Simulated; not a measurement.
**Formation energy of PdSb in the rocksalt structure**

The computed numbers are results of PBEsol, scalar-relativistic (no spin polarisation) in a plane-wave PAW code at 420 eV, 10×10×10 k-mesh, Gaussian smearing of 0.05 eV. The datasets are the program's generated set soft_2.

This is a trial structure; measured cells of the compound in the Crystallography Open Database are in space group P63/mmc.

It takes space group Fm-3m (No. 225, cubic). Conventional cell: a = 5.463 Å, b = 5.463 Å, c = 5.463 Å, α = 90.00°, β = 90.00°, γ = 90.00°. Pd (site symmetry m-3m) has 6 Sb at 2.73 Å as nearest neighbours. Around Sb (site symmetry m-3m) lie 6 Pd at 2.73 Å. (Neighbours are counted to 15 % beyond the shortest distance.)

The elements were computed in their standard states with the same datasets, cutoff and functional. Absolute energies hang on the potentials; compare differences alone.

Energy of the relaxed cell (2 atoms, smearing extrapolated to zero): -13315.218 eV. Elements, in eV/atom: Pd -6906.649, Sb -6408.086.

Q: What is the formation energy?

A: [-13315.218 − (1 × -6906.649 + 1 × -6408.086)] / 2 = -0.24 eV/atom, or -23 kJ per mole of atoms.

The value is for 0 K, without zero-point energy. A negative value shows stability against the elements alone, not against other compounds or structures.

With 33 valence electrons in the calculation's cell and no magnetic order, the bands, two electrons each, can't all be full or empty: band theory demands a metal. (Only strong correlation, outside this picture, could make a Mott insulator of it.)

Spin–orbit coupling, which matters for such heavy elements, is left out. Spin polarisation wasn't tried.

Run time: the PBEsol single point behind this (2 atoms in its input) needed 5.2 s on 4 threads of Arm Neoverse N1. The command was `dft run input.yaml --threads 4 --pin off --max-ram 4096MiB --backend cpu --events-out ev --progress --plain --runs-dir out`. The host was shared, and the program was a development build.
